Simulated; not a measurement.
Relaxing PtF3

All numbers below come from an electronic-structure code, DFT PBE, scalar-relativistic, plane waves, PAW. Cutoff 420 eV, Γ-centred k mesh, Gaussian smearing, no spin polarisation in the final step.

The start puts PtF3 on the ReO3 structure type (Pm-3m, No. 221), with Pt in place of Re, F in place of O, at a guessed volume.

```xyz
4
Lattice="3.9023 0.0000 0.0000 0.0000 3.9023 0.0000 0.0000 0.0000 3.9023" Properties=species:S:1:pos:R:3 pbc="T T T"
Pt    0.0000    0.0000    0.0000
F     1.9511    0.0000    0.0000
F     0.0000    1.9511    0.0000
F     0.0000    0.0000    1.9511
```

Steps on the 4×4×4 mesh (4 atoms). 6 of 7 steps are shown, and the free energy counts from the last. Trial steps that were taken back and renewals of the plane-wave basis can be among the rows.

| step | ΔF (meV/atom) | V (Å³/atom) | P (GPa) |
| --- | --- | --- | --- |
| 1 | 151.2 | 14.86 | 22.33 |
| 2 | 23.6 | 16.68 | 2.86 |
| 3 | 21.6 | 16.99 | 0.41 |
| 5 | 2.0 | 17.04 | 1.97 |
| 6 | 1.1 | 17.30 | 0.36 |
| 7 | 0.0 | 17.30 | 0.39 |

A final relaxation ran on a 12×12×12 mesh. The relaxed crystal, Pm-3m (No. 221):

```cif
data_structure
_symmetry_space_group_name_H-M 'Pm-3m'
_symmetry_Int_Tables_number 221
_cell_length_a 4.1075
_cell_length_b 4.1075
_cell_length_c 4.1075
_cell_angle_alpha 90.000
_cell_angle_beta 90.000
_cell_angle_gamma 90.000
_cell_volume 69.30
loop_
_atom_site_label
_atom_site_type_symbol
_atom_site_symmetry_multiplicity
_atom_site_Wyckoff_symbol
_atom_site_fract_x
_atom_site_fract_y
_atom_site_fract_z
_atom_site_occupancy
Pt1 Pt 1 a 0.00000 0.00000 0.00000 1
F1 F 3 d 0.50000 0.00000 0.00000 1
```

* Volume per atom: 17.33 Å³
* Density: 6.04 g/cm³
* Energy over the elements: -1.05 eV/atom
* Gap on the 12×12×12 mesh: 0 eV (a metal)

Energies over the elements count from the elements' standard structures at the same level (F₂ as a molecule), with no empirical corrections.

The final run used a 12×12×12 mesh on its 4-atom cell and 0.10 eV smearing. For metals, differences of a few meV/atom aren't resolved. Spin–orbit coupling is left out.

A structure relaxed within its symmetry needn't be a true minimum.

Cost: 3 runs of about 0.62 core-minutes in all, on Arm Neoverse V1 (shared hosts).